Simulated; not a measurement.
Equation of state of palladium, dhcp

All numbers below come from DFT, BLYP, plane waves (420 eV) with PAW, scalar-relativistic. (PAW data from PBE, frozen cores regenerated.)

The cell is scaled uniformly from the relaxed one, with fractional coordinates and shape fixed. Energies are extrapolated to zero smearing, pressures are those at the given smearing. Magnetic state: ferromagnetic.

```csv
V (Å³/atom),E − E₀ (meV/atom),P (GPa),sphere moment (μB)
14.408,133.8,24.52,0.22
15.063,55.0,14.28,0.30
15.717,13.2,6.37,0.35
16.372,0.0,0.26,0.38
17.027,9.0,-4.45,0.40
17.682,34.9,-8.05,0.41
18.337,73.8,-10.77,0.41
```

Task: Fit a third-order Birch-Murnaghan equation.

Result: V₀ = 16.41 Å³/atom, B₀ = 133 GPa, B₀′ = 5.5.

Timing: 7 timed runs behind this (BLYP equation of state; inputs of 4 atoms) took 8 to 14 s of wall time each (median 9.5 s), on 2 threads of Intel Xeon 6975P-C (Granite Rapids). The hosts were shared, and the program was a development build.
